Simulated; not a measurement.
S started on a Zn site in zincblende ZnS, 64 atoms, charge +2

All numbers come from an electronic-structure code (PAW, plane waves, no spin–orbit coupling) at the single k point (¼, ¼, ¼) without its symmetry partners. The atoms were relaxed with PBEsol in a fixed cell; other functionals are single points on those atoms unless said otherwise. The valence top and gap of the host come from its small cell on a dense mesh, with the band extrema sought between the mesh points, lined up by the mean potential, PBEsol gap 2.09 eV, HSE06 gap 3.46 eV. The charge correction uses an assumed dielectric constant of 8.3.

Cell: a = 10.713 Å, b = 10.713 Å, c = 10.713 Å, α = 90.00°, β = 90.00°, γ = 90.00°.

Nearest atoms after relaxation, from the placed atom (for vacancies from the middle of the vacant sites): S at 2.08 Å, S at 2.45 Å, S at 2.46 Å, S at 2.46 Å.

Chemical potentials μ are those of reference phases of the elements at zero temperature by the same functional (the usual solids, diamond for C, grey Sn, and the molecules H2, N2, O2, F2, Cl2, Br2 and S8).

```
functional  E(defect) − E(host) − Σ nμ + q·E_VBM (eV)  monopole (eV)  alignment (eV)  formation energy at E_F = VBM (eV)  moment (μB)             wall time, shared host
    PBEsol                                       3.06           0.92           -0.28                                3.70  0 (no spin)  9.2 s on NVIDIA H100 (relaxation)
```

**Question.** Estimate the formation energy and moment that HSE06 gives on these atoms.

**Answer.** 3.90 eV at E_F = VBM (3.21 eV before the monopole term 0.92 eV and the alignment -0.23 eV), moment 0 (no spin).

**Question.** How does the monopole term follow by hand for this cubic cell?

**Answer.** q²·α·e²/(4πε₀)/(2εL) with the Madelung constant α = 2.837 and e²/4πε₀ = 14.40 eV·Å: 4 × 2.837 × 14.40 / (2 × 8.3 × 10.713) = 0.92 eV.

HSE06 one-electron levels near the gap (the ten most localised at most), from the host's valence top, not corrected for the charge's images:

```
level (eV)  spin  filling  atoms sharing it  element of the atom with most weight
     -0.08  both     2.00              15.7                                     S
     -0.08  both     2.00              41.4                                spread
     -0.08  both     2.00              46.5                                spread
      1.67  both     0.00               5.1                                     S
      1.69  both     0.00               5.1                                     S
      3.00  both     0.00               4.0                                     S
```

All elements are taken at their own reference at once; growth conditions shift these energies, within the limits that competing phases set.

One k point and a cell of this size can leave errors of several tenths of an eV in such numbers.
